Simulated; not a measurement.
An input:

```yaml
crystal:
  lattice:
    - [2.0995916763, 1.2121998195, 8.4004572769]
    - [-2.0995916763, 1.2121998195, 8.4004572769]
    - [0.0, -2.424399639, 8.4004572769]
  atoms:
    - { symbol: Sb, position: [0.1982491987, 0.1982491987, 0.1982491987] }
    - { symbol: Sb, position: [0.8017508013, 0.8017508013, 0.8017508013] }
hamiltonian:
  xc: blyp
  pseudopotentials:
    kind: paw
    paw:
      Sb: "pseudopotentials/Sb.paw"
basis:
  ecutwfc: 420
  fft_grid_basis: typed
kpoints:
  mp_grid: { grid: [14, 14, 14], shift: [0, 0, 0] }
magnetization:
  spin_polarized: false
scf:
  occupations: { method: fermi_dirac, width: 0.1 }
output:
  stress: true
```

and its output:

```
Engine: dft, x86_64-unknown-linux-gnu
Pseudopotentials: kind: paw
Pseudopotential: Sb, paw, valence charge 15, recommended cutoff 420 eV (normal) 
Functional definition: BLYP
  parameter beta = 0.0042
  parameter a = 0.04918
  parameter b = 0.132
  parameter c = 0.2533
  parameter d = 0.349
  exchange = b88_x(beta = beta)
  correlation = lyp_c(a = a, b = b, c = c, d = d)
Crystal: 2 atoms, lattice volume = 128.281 Å³
Basis set: ecut = 420 eV, 2477 PW (Γ), exchange–correlation on 120×120×120 points (8 copies of the dense FFT grid, shifted against one another)
Bands: 19, of which v1, the nominal top of the filled ones, is band 15 counted from 1 (14 counted from 0)
Symmetry: 12 space group operations
Space group: R-3m (ITA 166), of the structure as read, at distance tolerance 5.0e-5 Å
k-points: 288 of 2744
Non-local potential: Sb, projectors of the file, l = 0: 2, l = 1: 2, l = 2: 2, l = 3: 2
PAW form: soft (Blöchl's): semilocal exchange-correlation on the pseudo side does not see the compensation charge
PAW frozen core: Sb, regenerated for the run's functional, and the local potential with it (the file was generated under x = pbe(κ = 0.804, μ = 0.2195149727645171), c = pbe(β = 0.06672455060314922))
PAW one-centre angular grid: Sb, 590 points (default); XC on 64 Gauss nodes
Initial density: superposition of atomic densities (neutral atoms: chi_scale 0, normalization atom), corrected by the library's trained network
Initial wavefunctions: pseudopotential atomic-orbital guess
Functional: x = b88, c = lyp
SCF iter   1: F=—  HF=-13002.585904 eV  |F-HF|=—  |Δ(HF+E_count)|=         —  Δρ=3.17e-3  dr2=7.05e-3  ethr=1.77e-3  ⟨swp⟩=6.5  Hψ=29070  notcnv=0
SCF iter   2: F=—  HF=-13002.584329 eV  |F-HF|=—  |Δ(HF+E_count)|=   1.57e-3  Δρ=1.90e-3  dr2=2.42e-3  ethr=2.35e-5  ⟨swp⟩=2.2  Hψ=10231  notcnv=0
SCF iter   3: F=—  HF=-13002.584521 eV  |F-HF|=—  |Δ(HF+E_count)|=   1.92e-4  Δρ=6.01e-4  dr2=2.88e-4  ethr=8.07e-6  ⟨swp⟩=2.0  Hψ=10412  notcnv=0
SCF iter   4: F=—  HF=-13002.584375 eV  |F-HF|=—  |Δ(HF+E_count)|=   1.46e-4  Δρ=2.74e-4  dr2=7.76e-5  ethr=9.61e-7  ⟨swp⟩=3.0  Hψ=9790  notcnv=0
SCF iter   5: F=—  HF=-13002.584309 eV  |F-HF|=—  |Δ(HF+E_count)|=   6.58e-5  Δρ=1.41e-4  dr2=1.86e-5  ethr=2.59e-7  ⟨swp⟩=2.0  Hψ=9792  notcnv=0
SCF iter   6: F=—  HF=-13002.584301 eV  |F-HF|=—  |Δ(HF+E_count)|=   7.46e-6  Δρ=7.59e-5  dr2=4.89e-6  ethr=6.21e-8  ⟨swp⟩=2.0  Hψ=9795  notcnv=0
SCF iter   7: F=—  HF=-13002.584299 eV  |F-HF|=—  |Δ(HF+E_count)|=   2.40e-6  Δρ=3.32e-5  dr2=1.01e-6  ethr=1.63e-8  ⟨swp⟩=2.9  Hψ=9813  notcnv=0
SCF iter   8: F=-13002.584298 eV  HF=-13002.584298 eV  |F-HF|=5.77e-9  |Δ(HF+E_count)|=   5.92e-7  Δρ=2.48e-6  dr2=5.43e-9  ethr=3.33e-10  ⟨swp⟩=3.3  Hψ=22419  notcnv=0
SCF 1 converged in 8 iterations: F = -13002.584298 eV  dr2 = 5.43e-9
SCF converged after 8 iterations
Free energy (F): -13002.584298 eV
Harris-Foulkes:  -13002.584298 eV  (|F-HF|=5.77e-9)
Internal energy: -13002.584149 eV  (E = F + TS)
E sigma→0 (E₀):  -13002.584224 eV
Entropy (-TS):   -0.000150 eV (-0.075 meV/atom)
Fermi energy:    2.697491 eV
--- Per-component energies (eV) ---
  E_band       = -547.345684
  E_kinetic    = 414.453231
  E_local      = -6102.346945  (includes V_loc(G=0)·N_el)
  E_nonlocal   = 717.400805
  E_hartree    = 2795.667070
  E_xc         = -272.681440
  E_vxc        = -186.129704  (∫ρ·V_xc dr)
  E_paw        = -9186.261322  (= ΣΔE_a)
  E_vpaw       = -982.060560  (= ΣTr[D̂ρ^β])
  E_aug_tail   = -0.000003  (compensation charges beyond the density's cutoff)
  E_ewald      = -1368.672911
  E_core_change = -0.142634  (= ΣΔE_core)
  E_smearing   = -0.000150  (= −TS)
  E_closure    = -0.000000  (closes the sum)
  Σ components = -13002.584298   (vs F -13002.584298, Δ=0.00e0)
--- Stress (GPa, compression-positive) ---
        0.898052      -0.000000      -0.000000
       -0.000000       0.898052      -0.000000
       -0.000000      -0.000000       0.724183
  P = ⅓ Tr σ = 0.8401 GPa (8.401 kbar)
```

Timing: the BLYP equation of state behind this (2 atoms in its input) took 56 s (wall time) on one thread (processor not recorded). The program was a development build.
